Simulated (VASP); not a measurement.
**WS2: single point with PBEsol+D3(BJ)**

Slab: WS2, a slab with vacuum.

```
S W
1.0
     3.14962    0.00000    0.00000
    -1.57481    2.72765    0.00000
     0.00000    0.00000   24.54000
S W
2 1
Direct
  0.66667 0.33333 0.30232
  0.66667 0.33333 0.42957
  0.33333 0.66667 0.36600
```

The cell was built by a generator and needn't be a form met in nature.

- Program: VASP 6.6.1
- Task: single point
- Functional: PBEsol
- Dispersion: D3(BJ)
- Potentials or basis: VASP PAW PBE potentials, release 64 (S, W_sv)
- Cutoff: 520 eV
- k mesh: 12 × 12 × 1
- Occupations: gaussian, width 0.04 eV
- Spin: no spin polarisation
- Dipole correction: yes
- Further INCAR settings: ALGO = Normal; EDIFF = 1e-06; NBANDS = 20

* Largest force: 0.077 eV/Å
* Band gap on the k mesh: 1.91 eV, direct
* Dispersion energy per atom: -0.248 eV

Forces on the atoms (eV/Å):
```
S    0.000  0.000 -0.031
S    0.000  0.000  0.077
W    0.000  0.000 -0.046
```

Levels at points of the mesh, in eV from the valence-band top:
```tsv
k point	band 10	band 11	band 12	band 13	band 14	band 15	band 16	band 17
(0.00, 0.00, 0.00)	-2.16	-1.59	-1.59	-0.10	2.99	2.99	3.18	3.18
(0.50, 0.00, 0.00)	-3.46	-2.17	-1.21	-0.96	2.99	3.43	4.10	4.88
```

Run time: 100 s on 1 thread of AMD EPYC 7R13 Processor (Zen 3), with other jobs on the host, peak memory 0.31 GiB.

Caveat: the PAW data sets were made with another functional, which shifts forces and pressure a little; spin-orbit coupling is left out, which moves the levels of the heavy elements. PBEsol gaps usually lie below the measured ones, often by a third to a half.
